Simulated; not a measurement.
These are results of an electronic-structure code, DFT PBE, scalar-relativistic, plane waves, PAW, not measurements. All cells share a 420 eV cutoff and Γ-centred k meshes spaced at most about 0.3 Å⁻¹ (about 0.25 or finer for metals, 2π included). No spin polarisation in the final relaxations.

These are static total energies at zero pressure.

Two forms of CrSi6Mo2 were relaxed alike.

A.

```
Cr Si Mo
1.0
    -1.59049    3.88304    4.76088
     1.59049   -3.88304    4.76088
     1.59049    3.88304   -4.76088
Cr Si Mo
1 6 2
Direct
  0.50000 0.50000 0.00000
  0.17601 0.83788 0.33812
  0.83057 0.50000 0.33057
  0.50024 0.16212 0.33812
  0.49976 0.83788 0.66188
  0.16943 0.50000 0.66943
  0.82399 0.16212 0.66188
  0.83341 0.83341 0.00000
  0.16659 0.16659 0.00000
```

B.

```
Cr Si Mo
1.0
     2.26922   -3.96603    0.00000
     2.26922    3.96603    0.00000
     0.00000    0.00000    6.52407
Cr Si Mo
1 6 2
Cartesian
  2.2692 0.0000 3.2620
  1.1356 0.6411 1.1239
  2.2692 -2.6796 3.2620
  1.1356 -0.6411 5.4002
  3.4028 -0.6411 1.1239
  2.2692 2.6796 3.2620
  3.4028 0.6411 5.4002
  1.1346 1.9830 5.4262
  1.1346 -1.9830 1.0979
```

Question: Which is lower in energy, and by how much?

Answer: A is lower, by 23 meV/atom. A has space group Immm (No. 71), 13.1 Å³/atom and no gap on its mesh; B has space group C222 (No. 21), 13.0 Å³/atom and a gap of 0.08 eV. Counting Si atoms around Cr and Mo (those within 1.25 times the shortest such distance or 1.15 times the sum of covalent radii, 1.27 where that leaves under three), A and B both have Cr 10, Mo 10. A and B both hold Si–Si nets. Both come from invented guesses.

Kohn–Sham gaps at this level usually fall short of measured ones. Trial moments died out on the coarse mesh in Immm and C222; another magnetic start might hold.

Wall time of the runs with 9 atoms in the input, where recorded: PBE single point (2 runs), 32 to 43 s each; PBE cell relaxation (2 runs), 66 s to 3.1 min each. They ran on 4 threads of Arm Neoverse N1 or Intel Xeon Platinum 8259CL (Skylake/Cascade Lake). Launch command: `dft run input.yaml --threads 4 --pin off --max-ram 8192MiB --backend cpu --events-out ev --progress --plain --runs-dir out`. This isn't a like-for-like benchmark. The hosts were shared, and the program was a development build.
